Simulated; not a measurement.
**Be started on an O site next to O started in the widest void in cubic perovskite BaZrO3, 41 atoms, charge 0**

All numbers come from an electronic-structure code (PAW, plane waves, no spin–orbit coupling) at the single k point (¼, ¼, ¼) without its symmetry partners. The atoms were relaxed with PBEsol in a fixed cell; other functionals are single points on those atoms unless said otherwise. The valence top and gap of the host come from its small cell on a dense mesh, with the band extrema sought between the mesh points, lined up by the mean potential, PBEsol gap 3.17 eV, HSE06 gap 4.74 eV.

Cell: a = 8.362 Å, b = 8.362 Å, c = 8.362 Å, α = 90.00°, β = 90.00°, γ = 90.00°.

Nearest atoms after relaxation, from the placed atom (for vacancies from the middle of the vacant sites): O at 1.51 Å, O at 1.56 Å, Zr at 2.49 Å, Zr at 2.55 Å, Ba at 2.61 Å, Ba at 2.61 Å, O at 3.04 Å, O at 3.06 Å.

Chemical potentials μ are those of reference phases of the elements at zero temperature by the same functional (the usual solids, diamond for C, grey Sn, and the molecules H2, N2, O2, F2, Cl2, Br2 and S8).

```
functional  E(defect) − E(host) − Σ nμ + q·E_VBM (eV)  monopole (eV)  alignment (eV)  formation energy at E_F = VBM (eV)  moment (μB)             wall time, shared host
    PBEsol                                       4.06           0.00            0.00                                4.06  0 (no spin)  31 s on NVIDIA GB300 (relaxation)
```

Estimate the formation energy and moment that HSE06 gives on these atoms.

4.64 eV at E_F = VBM, moment 0 (no spin).

HSE06 one-electron levels near the gap (the ten most localised at most), from the host's valence top:

```csv
level (eV),spin,filling,atoms sharing it,element of the atom with most weight
-0.29,both,2.00,14.9,spread
-0.22,both,2.00,19.4,spread
-0.18,both,2.00,16.7,spread
-0.09,both,2.00,5.7,O
-0.02,both,2.00,5.8,O
0.17,both,2.00,5.9,O
3.57,both,2.00,5.5,Be
```

All elements are taken at their own reference at once; growth conditions shift these energies, within the limits that competing phases set.

The ideal cubic host may itself distort, and that gain is in these energies.

One k point and a cell of this size can leave errors of several tenths of an eV in such numbers.
